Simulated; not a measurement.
Computed with an electronic-structure code, DFT PBE, scalar-relativistic, plane waves, PAW. All cells share a 420 eV cutoff and Γ-centred k meshes spaced at most about 0.3 Å⁻¹ (about 0.25 or finer for metals, 2π included). No spin polarisation.

These are static total energies at zero pressure.

Problem. Which of these relaxed structures of TiGa2S4 is the lowest in energy?
A.

```
Ti Ga S
1.0
     3.53815    0.00000    0.00000
    -1.76908    3.06413    0.00000
     0.00000    0.00000   15.48333
Ti Ga S
1 2 4
Direct
  0.00000 0.00000 0.00028
  0.33333 0.66667 0.42010
  0.33333 0.66667 0.57947
  0.00000 0.00000 0.34741
  0.00000 0.00000 0.65217
  0.66667 0.33333 0.91201
  0.33333 0.66667 0.08855
```

B.

```
Ti Ga S
1.0
     3.63845    0.00000    0.00000
    -1.81923    3.15099    0.00000
     0.00000    0.00000   13.41945
Ti Ga S
1 2 4
Direct
  0.00000 0.00000 0.00000
  0.66667 0.33333 0.72815
  0.33333 0.66667 0.27185
  0.66667 0.33333 0.89799
  0.33333 0.66667 0.65110
  0.33333 0.66667 0.10201
  0.66667 0.33333 0.34890
```

C.

```
Ti Ga S
1.0
     0.00000    5.18479    5.18479
     5.18479    0.00000    5.18479
     5.18479    5.18479    0.00000
Ti Ga S
2 4 8
Direct
  0.50000 0.50000 0.50000
  0.75000 0.75000 0.75000
  0.62500 0.12500 0.12500
  0.12500 0.62500 0.12500
  0.12500 0.12500 0.12500
  0.12500 0.12500 0.62500
  0.88940 0.37020 0.37020
  0.37020 0.37020 0.88940
  0.37020 0.88940 0.37020
  0.37020 0.37020 0.37020
  0.87980 0.36060 0.87980
  0.87980 0.87980 0.36060
  0.87980 0.87980 0.87980
  0.36060 0.87980 0.87980
```

Solution. A. The next of these, B, lies 62 meV/atom higher. Forms: A P3m1; B P-3m1; C spinel type, Fd-3m. Counting S atoms around Ga and Ti (those within 1.25 times the shortest such distance or 1.15 times the sum of covalent radii, 1.27 where that leaves under three): A has Ti 6, Ga 3; B has Ti 6, Ga 4; C has Ti 4, Ga 6. All come from invented guesses.

Weakly bound directions are ill-defined at this level, which has no dispersion term (P3m1, P-3m1), and this can change margins and order among such cells. Cells relaxed within their symmetry can be saddle points. Some structure types and database cells were kept out of the candidates from the start, so a known form may be missing.
